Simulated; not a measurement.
WO2: reading a single point

```
CELL_PARAMETERS angstrom
4.81161 0.00000 0.00000
0.00000 4.81161 0.00000
0.00000 0.00000 3.16292
ATOMIC_POSITIONS crystal
W 0.00000 0.00000 0.00000
W 0.50000 0.50000 0.50000
O 0.30400 0.30400 0.00000
O 0.69600 0.69600 0.00000
O 0.80400 0.19600 0.50000
O 0.19600 0.80400 0.50000
```

The numbers come from plane-wave PAW DFT: LDA, with U = 3.04 eV and J = 0.78 eV on W d (all-electron-ortho-atomic projectors), spin-orbit coupling, 420 eV, 4×4×6 Γ-centred k points, fermi-dirac occupations (width 0.1 eV). Nothing was relaxed.

The state carries no moments; the state need not be the lowest.

Question: Is the cell too large or too small?

Answer: The pressure is -22.8 GPa (compression positive), so with the atoms held at these fractions the cell would first shrink; the forces are large, so a full relaxation may end otherwise. The principal stresses -31.3, -18.5, -18.5 GPa differ, so its shape would change too.

Question: Which atom feels the largest force, and which way?

Answer: The largest is on O4 (and as large on other atoms): 0.84 eV/Å, components (0.59, 0.59, 0.00). It makes 0° with the line to a nearest neighbour, W1 at 2.07 Å, pointing towards it.

Question: Is there a gap?

Answer: It is a metal, with about 2.9 states/eV a cell as the mean within 0.25 eV of the Fermi level, mostly W d (81 %) and O p (16 %).

Question: Give the Bader charges.

Answer: Bader charges in e: W +2.33, O -1.16. In the mean W gives up most and O takes most.

Origin: a known structure type with other elements, at an estimated volume, so it need not be a known compound. Caveats: started without moments under time reversal, so no moment could form; the k mesh is coarse if the cell is a metal; atoms or cell far from equilibrium.

Timing: the run behind this (6 atoms in its input) took 76 s on 2 threads (processor not recorded). The command was `dft run input.yaml --threads 2 --pin off --max-ram 5120MiB --backend cpu --events-out ev --progress --plain --runs-dir out`. The program was a development build.
